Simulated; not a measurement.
**Does a hole trap itself on S in RbLuS2?**

All numbers are calculated (PBE+U (S 5 eV), collinear spin, no spin-orbit coupling; PAW set soft_2, 420 eV, k-mesh 2×2×2 shifted by half a step), not measured.

The relaxed host crystal (Kohn–Sham gap 3.53 eV):

```
Rb Lu S
1.0
     2.02806    1.17090    7.62763
    -2.02806    1.17090    7.62763
     0.00000   -2.34180    7.62763
Rb Lu S
1 1 2
Cartesian
  0.0000 0.0000 11.4414
  0.0000 0.0000 0.0000
  0.0000 0.0000 6.1849
  0.0000 0.0000 16.6980
```

One electron is taken from a supercell of 28 atoms over a uniform background. One run starts the hole on one S atom with its shell distorted, the others start it spread over all S atoms.

Task: Does it trap?

Result: 

| start | energy over the spread, relaxed state (eV) | moment on the S atom (μB) | largest moment elsewhere (μB) | mean distance to its nearest Lu (Å; 2.751 in the host) |
| --- | --- | --- | --- | --- |
| on one atom, shell distorted | -0.51 | 0.70 | 0.03 | 2.909 |
| spread, atoms relaxed | 0.00 | 0.00 | 0.00 | 2.746 |
| spread, atoms held | 0.00 | 0.00 | 0.00 | 2.751 |

The hole stays on the atom (moment 0.70 μB), and this state lies 0.51 eV below the spread one. The mesh misses the band edge by 0.04 eV, which raises the spread state by as much. So it traps itself at this level of theory. The shell widens by 0.16 Å, as it does where an atom and its neighbours attract each other less.

Relaxed cell with the trapped carrier:

```
trapped
1.0
     2.0281   -5.8545    7.6276
     4.0561    4.6836    7.6276
    -6.0842    1.1709    7.6276
Rb Lu S
7 7 14
Direct
  0.4996 0.4998 0.4997
  0.0697 0.6463 0.7847
  0.6459 0.7850 0.0697
  0.2170 0.9176 0.3633
  0.7848 0.0700 0.6460
  0.3634 0.2172 0.9173
  0.9171 0.3637 0.2168
  0.9999 0.0001 0.9997
  0.5924 0.1318 0.2854
  0.1320 0.2858 0.5918
  0.7091 0.4307 0.8593
  0.2852 0.5925 0.1319
  0.8594 0.7093 0.4305
  0.4304 0.8595 0.7092
  0.2723 0.2729 0.2727
  0.8413 0.4107 0.5592
  0.4105 0.5595 0.8412
  0.9863 0.6997 0.1266
  0.5594 0.8414 0.4106
  0.1266 0.9867 0.6994
  0.6995 0.1268 0.9863
  0.7291 0.7294 0.7292
  0.3029 0.8810 0.0115
  0.8807 0.0117 0.3029
  0.4410 0.1615 0.5791
  0.0115 0.3031 0.8807
  0.5789 0.4410 0.1614
  0.1613 0.5797 0.4410
```

Caveats: the spread carrier fills a band of a small cell, which overstates trapping; the result hangs on the U chosen (S p shell); only this site and start were tried; the spread state lost its moment, which can raise its energy.

The trapped hole is a one-centre S 3p polaron, formally S⁻ in place of S²⁻. With 0.70 μB on one S atom and no more than 0.03 μB on any other atom, the spin gives no sign of a hole shared between two sulfurs, as in a V_K-type dimer. Sulfur is the natural host, since Rb⁺ and Lu³⁺ have closed shells and the filled 4f shell of Lu is hard to oxidise. Removing a 3p electron weakens both the electrostatic attraction to Lu³⁺ and the S-to-Lu donation, so the nearest Lu atoms move outwards.

Relaxing the spread state gains no energy at the printed precision and hardly changes the Lu–S distance, because each shell feels only a small part of the charge. The local distortion probably helps to repay the band energy lost on localisation, but the U term also favours a localised hole, and the total energies do not separate the two contributions. The energy difference is also no hopping barrier, so it leaves the hole's mobility open.

Cost: 7 of the runs behind this took 3 s to 3 min of wall time each (median 13 s), on 8 threads of Intel Xeon Platinum 8488C (Sapphire Rapids). Among them: PBE+U cell relaxation (4 atoms), 6.6 s; PBE+U single point (2 runs, 28 atoms), 5.5 to 13 s each; PBE phonon run, 53 s; PBE+U relaxation (2 runs, 28 atoms), 27 s to 3 min each. Launch command: `dft run input.yaml --threads 8 --pin off --max-ram 14336MiB --backend cpu --events-out ev --progress --plain --runs-dir out`. This isn't a like-for-like benchmark. The machines were shared, and the program was a development build.
